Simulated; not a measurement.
All numbers below come from DFT PBE, scalar-relativistic, plane waves, PAW. Several structures of B3P2 from a search were relaxed, and the powder pattern of one of them was computed from 10° to 70° in 2θ (λ = 1.5406 Å).

Cu Kα1 powder pattern (kinematic, no thermal factors).
| 2θ (°) | relative intensity |
| --- | --- |
| 14.46 | 20 |
| 27.99 | 1 |
| 29.16 | 13 |
| 31.64 | 100 |
| 40.00 | 10 |
| 40.86 | 22 |
| 42.74 | 7 |
| 44.37 | 3 |
| 50.26 | 17 |
| 53.28 | 4 |
| 57.85 | 14 |
| 59.97 | 1 |
| 61.26 | 19 |
| 66.08 | 5 |
| 67.45 | 19 |
| 67.91 | 11 |

Problem. Which structure gives it?
1. Space group P-4m2 (No. 115), tetragonal, a = 3.185 Å, c = 6.120 Å. Around B on a site of symmetry 2mm lie 1 B at 1.65 Å and 2 P at 1.92 Å; around B on a site of symmetry -4m2 lie 4 P at 1.98 Å; P has 4 B at 1.92–1.98 Å.
2. Space group I4_1/amd (No. 141), tetragonal, a = 3.156 Å, c = 21.864 Å. Around B on a site of symmetry 2mm lie 2 B at 1.78 Å and 2 P at 1.96 Å; B on a site of symmetry -4m2 has 4 P at 1.96 Å; around P lie 4 B at 1.96 Å.
3. Space group R-3m (No. 166), trigonal, a = 3.147 Å, c = 38.698 Å. Around B on its first site lie 3 B at 1.90 Å and 1 P at 1.95 Å; B on its second site has 4 P at 1.94–1.96 Å; P on its first site is surrounded by 4 B at 1.94–1.95 Å; 2 more sites not described.

Solution. 1. Its strongest line, at 2θ = 31.64°, has d = λ/(2 sin θ) = 2.825 Å and is the (1 0 1) reflection of the conventional P-4m2 cell with a = 3.185 Å, c = 6.120 Å. The others have their strongest lines at 34.9° (R-3m); 35.0° (I4_1/amd). In energy it lies 169 meV/atom above the lowest of those shown.

These are computed cells and needn't be stable.

Time and hardware: 3 of the runs behind this (PBE cell relaxation; inputs of 5 to 10 atoms) needed 22 s to 2.2 min of wall time each, on one thread of Intel Xeon 6975P-C (Granite Rapids). Launch command: `dft run input.yaml --threads 1 --pin off --max-ram 2560MiB --backend cpu --events-out ev --progress --plain --runs-dir out`. The hosts were shared, so the times are rough. The program was a development build.
